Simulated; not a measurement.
Below is a relaxed structure of ZnCd3Te4. The cell was found from a structure generator's guess, not taken from experiment.

Method: DFT PBE, scalar-relativistic, plane waves, PAW. Cutoff 420 eV, Γ-centred mesh, Gaussian smearing, no spin polarisation.

```cif
data_structure
_symmetry_space_group_name_H-M 'P 1'
_symmetry_Int_Tables_number 1
_cell_length_a 7.4011
_cell_length_b 7.4011
_cell_length_c 7.4011
_cell_angle_alpha 131.687
_cell_angle_beta 131.687
_cell_angle_gamma 70.724
_cell_volume 221.48
loop_
_atom_site_label
_atom_site_type_symbol
_atom_site_fract_x
_atom_site_fract_y
_atom_site_fract_z
_atom_site_occupancy
Zn1 Zn 0.50000 0.50000 0.00000 1
Cd1 Cd 0.25000 0.75000 0.50000 1
Cd2 Cd 0.00000 0.00000 0.00000 1
Cd3 Cd 0.75000 0.25000 0.50000 1
Te1 Te 0.00000 0.50000 0.50000 1
Te2 Te 0.73429 0.73429 0.00000 1
Te3 Te 0.50000 0.00000 0.50000 1
Te4 Te 0.26571 0.26571 0.00000 1
```

The zero of energy is the elements' standard structures at the same level; no fitted shifts are applied.

(1) Find its symmetry and describe it.

(2) What is its formation energy per atom?

(3) Is it a metal?

Answers

(1) I4/mmm (No. 139), with Zn and Cd ordered on rock salt sites. Conventional cell: a = 6.058 Å, c = 12.071 Å. Zn is surrounded by 2 Te at 2.83 Å and 4 Te at 3.03 Å; around Cd on a site of symmetry -4m2 lie 6 Te at 3.02–3.03 Å; around Cd on a site of symmetry 4/mmm lie 6 Te at 3.03–3.21 Å; Te on a site of symmetry mmm is surrounded by 4 Cd at 3.02–3.03 Å and 2 Zn at 3.03 Å; 1 more site not described.

(2) −0.24 eV/atom.

(3) Yes, bands cross the Fermi level on the 10×10×10 mesh.

The last run used a 10×10×10 mesh for its 8-atom cell and Gaussian smearing of 0.10 eV. These runs have no spin–orbit coupling, which can matter for Te. The reference form of Te is held partly by dispersion forces, which this level lacks. Symmetry constrained the relaxation, so the result can be a saddle point. Another cell of ZnCd3Te4 relaxed alike, in P-4m2, lies 213 meV/atom lower, so this cell isn't the stable form at this level.

Wall times with 8 atoms in the input, where recorded: PBE single point, 30 s; PBE cell relaxation (2 runs), 5.2 to 25 min each. They ran on one thread of Intel Xeon at 2.5 GHz (Skylake/Cascade Lake). Launch command: `dft run input.yaml --threads 1 --pin off --max-ram 2560MiB --backend cpu --events-out ev --progress --plain --runs-dir out`. The times give a sense of scale, and aren't a controlled comparison. The hosts were shared with other jobs. The program was a development build.
